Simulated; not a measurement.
## Stability of a relaxed cell of Rb2O

Atoms and cell were relaxed at zero pressure (6.2 % in volume from the start). The relaxed cell:

```
Rb O
1.0
     0.00000    3.43430    3.43430
     3.43430    0.00000    3.43430
     3.43430    3.43430    0.00000
Rb O
2 1
Cartesian
  1.7171 1.7171 1.7171
  5.1514 5.1514 5.1514
  0.0000 0.0000 0.0000
```

Space group Fm-3m (No. 225); conventional cell a = 6.869 Å, b = 6.869 Å, c = 6.869 Å, α = 90.00°, β = 90.00°, γ = 90.00°.

All energies were calculated with an electronic-structure code (PBE; 420 eV; 7×7×7 Γ-centred mesh; cold occupations of width 0.069 eV). Spin: none; no U, no spin-orbit coupling.

**Question.** Where does it lie against the elements?

**Answer.** -0.893 eV an atom at 0 K against the elements' lowest computed crystals and the free molecules of gases, with no empirical correction.

**Question.** Does it lie on the convex hull?

**Answer.** Among the phases that we computed and relaxed alike, the lowest mixture with other formulas is 48 % RbO + 52 % Rb9O2 (shares of atoms). The cell lies 144 meV an atom below it, so this formula doesn't split. No lower structure of the same formula is in the table beyond the error of 20 meV, so it is stable at this level.

The start was: a known structure type with other elements put in, at an estimated volume. An invented cell need not be a known compound.

Caveats: differences under 20 meV an atom lie within the error of meshes and cutoff; the relaxation keeps the start's symmetry, so a distorted cell may lie lower.

The run behind this (3 atoms in its input) needed 11 s of wall time on 2 threads of Arm Neoverse V1. Launch command: `dft run input.yaml --threads 2 --pin off --max-ram 3584MiB --backend cpu --events-out ev --progress --plain --runs-dir out`. The host was shared with other jobs. The program was a development build.
